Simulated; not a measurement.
# Quadrupolar parameters in LiFePO4

The cell is a structure deposited in the COD whose atoms were relaxed with PBE, the cell held.

```
Li Fe P O
1.0
    10.08600    0.00000    0.00000
     0.00000    5.93900    0.00000
     0.00000    0.00000    4.78700
Li Fe P O
4 4 4 16
Direct
  0.00000 0.00000 0.00000
  0.00000 0.50000 0.00000
  0.50000 0.00000 0.50000
  0.50000 0.50000 0.50000
  0.27942 0.75000 0.02813
  0.72058 0.25000 0.97187
  0.22058 0.25000 0.52813
  0.77942 0.75000 0.47187
  0.09307 0.75000 0.58358
  0.90693 0.25000 0.41642
  0.40693 0.25000 0.08358
  0.59307 0.75000 0.91642
  0.09222 0.75000 0.26291
  0.90778 0.25000 0.73709
  0.40778 0.25000 0.76291
  0.59222 0.75000 0.23709
  0.45234 0.75000 0.78435
  0.54766 0.25000 0.21565
  0.04766 0.25000 0.28435
  0.95234 0.75000 0.71565
  0.16692 0.95711 0.71613
  0.83308 0.45711 0.28387
  0.33308 0.04289 0.21613
  0.66692 0.54289 0.78387
  0.83308 0.04289 0.28387
  0.16692 0.54289 0.71613
  0.66692 0.95711 0.78387
  0.33308 0.45711 0.21613
```

Sites (sets of like atoms) are named by element and the number of their first atom in this list.

The numbers come from a DFT calculation (PBE, plane waves and PAW, scalar-relativistic, collinear spin, 420 eV cutoff, Γ-centred 3×4×5 k-points, Fermi–Dirac smearing 0.02 eV). Start moments as typed (μB): 0 0 0 0 4 -4 4 -4 0 0 0 0 0 0 0 0 0 0 0 0 0 0 0 0 0 0 0 0 by atom.

V_zz is the principal component of the electric field gradient with the largest magnitude, η = (V_xx − V_yy)/V_zz and C_Q = eQV_zz/h.

Li-6: I = 1, Q = -0.8080 mb; O-17: I = 5/2, Q = -25.58 mb. Quadrupole moments are those of Pyykkö's year-2017 table.

| site | atoms (order as listed) | first shell | V_zz (10²¹ V/m²) | η | C_Q (MHz) |
| --- | --- | --- | --- | --- | --- |
| Li | 1, 2, 3, 4 | 6 O at 2.07–2.18 Å | -0.086 | 0.85 | 0.002 |
| Fe | 5, 6, 7, 8 | 6 O at 2.03–2.24 Å | 14.70 | 0.35 | – |
| P | 9, 10, 11, 12 | 4 O at 1.54–1.57 Å | -1.63 | 0.58 | – |
| O13 | 13, 14, 15, 16 | 1 P at 1.54 Å, 2 Li at 2.16 Å, 1 Fe at 2.20 Å; also 1 Fe at 3.31 Å | 8.86 | 0.27 | -5.48 |
| O17 | 17, 18, 19, 20 | 1 P at 1.55 Å, 2 Li at 2.07 Å, 1 Fe at 2.10 Å | 8.25 | 0.37 | -5.10 |
| O21 | 21, 22, 23, 24, 25, 26, … | 1 P at 1.57 Å, 2 Fe at 2.03–2.24 Å, 1 Li at 2.18 Å | 8.10 | 0.55 | -5.01 |

At O13, O17 and O21 V_zz points along its shortest bond, to P (within 5°) in each case.

Fe, P have no stable isotope with a ground-state quadrupole moment in the table, so no C_Q is given.

At this cell the principal stresses reach 5 GPa in size with PBE, which can matter for small gradients. Runs of this kind can end above the lowest electronic state. With these PAW files V_zz is typically within 2 to 3 % of all-electron values, but misses above 10 % occur on Fe, Li. With a gap of 0.4 eV on this mesh, small gradients can still move by 0.1 × 10²¹ V/m² or more as the k-mesh gets denser. The database positions were far from equilibrium, so the relaxed structure may not be the compound's real one. The magnetic order is the one that the run reached from its start moments, not necessarily the measured one; the program found signs of a lower order.

Cost: the run behind this (28 atoms in its input) took 67 s of wall time on 4 threads of Intel Xeon Platinum 8488C (Sapphire Rapids), with a peak memory of 1.8 GiB. Command: `dft run input.yaml --threads 4 --pin off --max-ram 10240MiB --backend cpu --events-out ev --progress --plain --runs-dir out`. The host was shared with other jobs. The program was a development build.
